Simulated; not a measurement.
# Two states of TlNi2S2

```
CELL_PARAMETERS angstrom
6.97890 0.00000 0.00000
0.85944 -3.75151 0.00000
0.00000 0.00000 27.42156
ATOMIC_POSITIONS crystal
Ni 0.50988 0.21778 0.30998
Ni 0.66831 0.16152 0.44552
Ni 0.85720 0.99617 0.57386
Ni 0.59674 0.71367 0.37841
Ni 0.75521 0.60893 0.50864
Ni 0.94457 0.48526 0.63895
S 0.38616 0.29150 0.38999
S 0.55580 0.20142 0.52345
S 0.74082 0.07493 0.65335
S 0.86932 0.54903 0.42613
S 0.06063 0.42441 0.55994
S 0.22958 0.32972 0.69002
Tl 0.04896 0.97035 0.34430
Tl 0.21710 0.89250 0.47267
Tl 0.39286 0.74112 0.60862
```

Method: PBE, with U_eff = 5.56 eV on Ni d (all-electron-ortho-atomic projectors), dipole correction along c with an applied field of -0.113 V/Å; PAW, plane waves to 420 eV, 3×5×1 (shifted by 0.5, 0, 0 steps) mesh, gaussian occupations (width 0.0232 eV), atoms fixed.

State A: Ni1 up, Ni2 up, Ni3 up, Ni4 up, Ni5 up, Ni6 up (collinear spin). State B: Ni1 up, Ni2 down, Ni3 up, Ni4 down, Ni5 down, Ni6 up, S12 up (collinear spin).

Question: Which state is lower, and how do they differ?

Answer: State B is lower by 2.4 meV an atom at zero smearing. So small a gap isn't resolved on this mesh where a state is a metal.

| state | free energy (meV/atom) | largest moment in a small sphere (μB) | net moment (μB/cell) | gap on mesh (eV) | pressure (GPa) | largest force (eV/Å) |
| --- | --- | --- | --- | --- | --- | --- |
| A | 2.4 | 1.49 | 7.27 | metal | -0.1 | 1.41 |
| B | 0.0 | 1.43 | 1.69 | metal | -0.1 | 1.39 |

Origin: a slab in vacuum, so it need not be a known compound. Caveats: the exchange-correlation potential is rough where the density is thin; another magnetic order, which this cell may not hold, can open a gap; the k mesh is coarse if the cell is a metal; stress is the mean over slab and vacuum.

Cost: of two timed runs behind this (inputs of 15 atoms), the shorter took 2.3 min of wall time and the longer 3.2 min, on 4 threads (processor not recorded). The program was a development build.
